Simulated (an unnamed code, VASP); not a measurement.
# Re: VASP beside the unnamed code

```
CELL_PARAMETERS angstrom
2.76190 0.00000 0.00000
-1.38095 2.39187 0.00000
0.00000 0.00000 3.04286
ATOMIC_POSITIONS crystal
Re 0.33333 0.66667 0.00000
Re 0.66667 0.33333 0.00000
```

Alike in both runs: task relaxation of cell and atoms; functional PBE; k mesh 6 × 6 × 6; occupations gaussian, width 0.1 eV; no spin polarisation.

|  | VASP | unnamed code |
| --- | --- | --- |
| version | VASP 6.6.1 | unnamed code |
| potentials or method | VASP PAW PBE potentials, release 64 (Re) | scalar-relativistic, plane waves, PAW |
| plane-wave cutoff (eV) | 600 | 420 |
| valence electrons in the cell | 14 | 30 |

|  | VASP | unnamed code | unnamed code less VASP |
| --- | --- | --- | --- |
| gap on the k mesh at the Fermi level, each at its own relaxed structure (eV) | none | none | - |
| relaxed volume (Å³/atom) | 20.44 | 20.51 | +0.075 |
| relaxed cell length with the largest relative difference (Å) | 2.396 | 2.451 | +0.0558 |
| energy change over the relaxation (meV/atom) | -21691 | -34978 | -13287.1 |

A gap of «none» marks a metal or a gap that the smearing closes. One of these differences is far larger than is usual between the two programs; its cause wasn't traced. The two sets of potentials don't hold the same shells in valence.

Caveats: the k mesh is coarse (spacing up to 0.44 Å⁻¹), so the values aren't converged; the volume moved by over 15 % (VASP). Spin-orbit coupling is left out, which matters for the levels of Re.

Time and hardware:

|  | VASP | unnamed code |
| --- | --- | --- |
| wall time | not given | 55 s |
| run on | 1 core | 1 thread |
| processor | Intel Xeon Platinum 8488C (Sapphire Rapids) | Intel Xeon at 2.5 GHz (Skylake/Cascade Lake) |
| launch command | `mpirun -np 1 vasp_std > vasp.out` | `dft run input.yaml --threads 1 --pin off --max-ram 2560MiB --backend cpu --events-out ev --progress --plain --runs-dir out` |

Each time is that of a single run on a host shared with other jobs, which can slow it. The unnamed code's time covers its whole relaxation, of 25 steps. The unnamed code was a development build.
